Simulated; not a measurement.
## Rb$_{2}$CrF$_{6}$, a known structure type with other elements, at an estimated volume

```
Cr Rb F
1.0
     0.00000    4.26035    4.26035
     4.26035    0.00000    4.26035
     4.26035    4.26035    0.00000
Cr Rb F
1 2 6
Direct
  0.00000 0.00000 0.00000
  0.25000 0.25000 0.25000
  0.75000 0.75000 0.75000
  0.78127 0.21873 0.21873
  0.21873 0.78127 0.78127
  0.21873 0.78127 0.21873
  0.78127 0.21873 0.78127
  0.21873 0.21873 0.78127
  0.78127 0.78127 0.21873
```

Level: PBE, collinear spin; 420 eV; 5×5×5 Γ-centred mesh; fermi-dirac occupations (width 0.021 eV); the program, fixed geometry.

Magnetic state (reached from a saved solution, and it need not be the lowest): Cr1 down.

**Question.** Describe some of the short contacts.

**Answer.** Cr–F at 1.86 Å: least valence density 0.77 e/Å³ and ELF 0.17 there. Rb–F at 3.02 Å: least valence density 0.07 e/Å³ and ELF 0.02 there, a closed-shell (ionic or weak) contact. These are pseudo-fields; inside the PAW spheres they differ from the all-electron ones.

**Question.** Is it stable against the elements?

**Answer.** -2.74 eV an atom against the elements' usual phases (free molecules for gases, crystals otherwise, with no correction for O₂ or N₂), so it is bound against them; other compounds may still compete. Relaxing would lower it.

**Question.** Which element gives electrons and which takes them?

**Answer.** Bader charges in e: Rb +0.91, Cr +2.16, F -0.67. In the mean Cr gives up most and F takes most.

**Question.** What is the band gap?

**Answer.** The gap is 0.16 eV, indirect or between spins (the least direct gap found is 0.21 eV).

**Question.** How large are the moments?

**Answer.** Cr1 -1.86 μB of spin moment in Bader basins; net size 2.00 μB a cell.

**Question.** Where is the largest force?

**Answer.** The largest is on F7 (and as large on other atoms): 0.45 eV/Å, components (0.03, 0.45, 0.03). It makes 5° with the line to a nearest neighbour, Cr1 at 1.86 Å, pointing towards it.

**Question.** What does the stress say?

**Answer.** The pressure is -0.1 GPa (compression positive), so with the atoms held at these fractions the cell is close to zero pressure.

Origin: a known structure type with other elements, at an estimated volume, so it need not be a known compound.

The run behind this (9 atoms in its input) took 88 s of wall time on 2 threads (processor not recorded). The program was a development build.
